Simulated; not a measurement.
Method: DFT PBE, scalar-relativistic, plane waves, PAW. All cells share a 420 eV cutoff and Γ-centred k meshes spaced about 0.3 Å⁻¹ or finer (0.25 for metals, 2π included). Collinear spin where magnetic atoms keep a moment.

These are static total energies at zero pressure.

Compare these two cells of HfMoO4, each relaxed at this level.

A. (ferromagnetic moments up to 1.2 μB)

```yaml
crystal:
  lattice:
    - [3.21300, 0.00000, 0.00000]
    - [-1.60650, 2.78254, 0.00000]
    - [0.00000, 0.00000, 10.87538]
  atoms:
    - { symbol: Hf, position: [0.00000, 0.00000, 0.00000] }
    - { symbol: Mo, position: [0.00000, 0.00000, 0.50000] }
    - { symbol: O, position: [0.33333, 0.66667, 0.90914] }
    - { symbol: O, position: [0.66667, 0.33333, 0.09086] }
    - { symbol: O, position: [0.33333, 0.66667, 0.41667] }
    - { symbol: O, position: [0.66667, 0.33333, 0.58333] }
```

B. (ferromagnetic moments up to 1.1 μB)

```yaml
crystal:
  lattice:
    - [3.37621, -3.38371, 0.00000]
    - [3.37621, 3.38371, 0.00000]
    - [0.00000, 0.00000, 3.22345]
  atoms:
    - { symbol: Hf, position: [0.50000, 0.50000, 0.50000] }
    - { symbol: Mo, position: [0.00000, 0.00000, 0.00000] }
    - { symbol: O, position: [0.81262, 0.18738, 0.50000] }
    - { symbol: O, position: [0.30155, 0.30155, 0.00000] }
    - { symbol: O, position: [0.69845, 0.69845, 0.00000] }
    - { symbol: O, position: [0.18738, 0.81262, 0.50000] }
```

Question: Which form is favoured at zero pressure, and by what margin per atom?

Answer: B is lower, by 171 meV/atom. A has Hf and Mo ordered on cadmium iodide sites, space group P-3m1 (No. 164), 16.2 Å³/atom and no gap on its mesh; B has Hf and Mo ordered on rutile sites, space group Cmmm (No. 65), 12.3 Å³/atom and no gap. In A, Hf has 6 O at 2.10 Å and 6 Hf at 3.21 Å; Mo has 6 O at 2.06 Å; O on its first site has 3 Hf at 2.10 Å; 1 more site not described. In B, Hf has 6 O at 2.10–2.12 Å; around Mo lie 6 O at 2.04–2.05 Å; O on a site of symmetry m2m is surrounded by 2 Mo at 2.05 Å and 1 Hf at 2.12 Å; 1 more site not described. Both come from trial cells of a structure search.

Weakly bound directions are ill-defined at this level, which has no dispersion term (P-3m1), and this can change margins and order among such cells. Spin–orbit coupling, which can matter for Hf, is left out. The magnetic state reached may not be the lowest. Cells relaxed within their symmetry can be saddle points. Some candidate types were left out of the draw beforehand, so a known form may be missing.

Wall-clock times, where recorded: PBE cell relaxation (2 runs, 6 atoms), 41 to 59 s each on one thread; PBE phonon run, 12 min on 3 threads. They ran on Intel Xeon 6975P-C (Granite Rapids). Launch command of the longest: `dft run input.yaml --threads 3 --pin off --max-ram 7680MiB --backend cpu --events-out ev --progress --plain --runs-dir out`. Each time covers all that its run computed. The hosts were shared, so the times are rough. The program was a development build.
